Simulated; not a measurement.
# Structures of Sb3Pt: which is lowest?

Plane-wave DFT with scalar-relativistic PAW potentials, cutoff 420 eV, Γ-centred meshes chosen by cell and gap, Gaussian smearing with energies taken to zero width. Every cell was relaxed (cell and atoms) in a run of its own, within the symmetry of its start. Functional: PBE.

Relaxed structures (starts from databases or built by putting these elements on another compound's sites):
A. P6_3/mmc, 8 atoms in the computed cell, a = 5.050 Å, c = 9.152 Å; sites (symmetry × multiplicity) Sb -6m2 × 2 + 3m. × 4, Pt -6m2 × 2; start: built
B. P6_3/mmc, 8 atoms in the computed cell, a = 8.062 Å, c = 3.730 Å; sites (symmetry × multiplicity) Sb mm2 × 6, Pt -6m2 × 2; start: built
C. Pm-3m, 4 atoms in the computed cell, a = 4.555 Å; sites (symmetry × multiplicity) Sb 4/mm.m × 3, Pt m-3m × 1; start: built

Rank them by energy. Could pressure change the order?

```tsv
structure	group	E − E(lowest) (meV/atom)	V (Å³/atom)	gap on mesh (eV)
B	P6_3/mmc	0.0	26.24	0.00
A	P6_3/mmc	240	25.26	0.00
C	Pm-3m	302	23.63	0.00
```

B is lowest, 240 meV/atom under A. C is denser by 2.61 Å³/atom, so pressure favours it: ΔE/ΔV, with ΔE in eV and 1 eV/Å³ = 160.2 GPa, gives about 19 GPa for equal enthalpy if both cells were rigid; at such pressures compression changes ΔV much, so this is a scale only. Other structures may lie lower than all of these, and vibrations aren't counted.

Spin-orbit coupling is left out, which matters for the bands of heavy elements.

Time and hardware: 3 timed runs behind this (PBE cell relaxation; inputs of 4 to 8 atoms) took 47 s to 5.8 min of wall time each, on one thread of Arm Neoverse V2 or Intel Xeon Platinum 8488C (Sapphire Rapids). Launch command: `dft run input.yaml --threads 1 --pin off --max-ram 2560MiB --backend cpu --events-out ev --progress --plain --runs-dir out`. The hosts were shared, so the times are rough. The program was a development build.
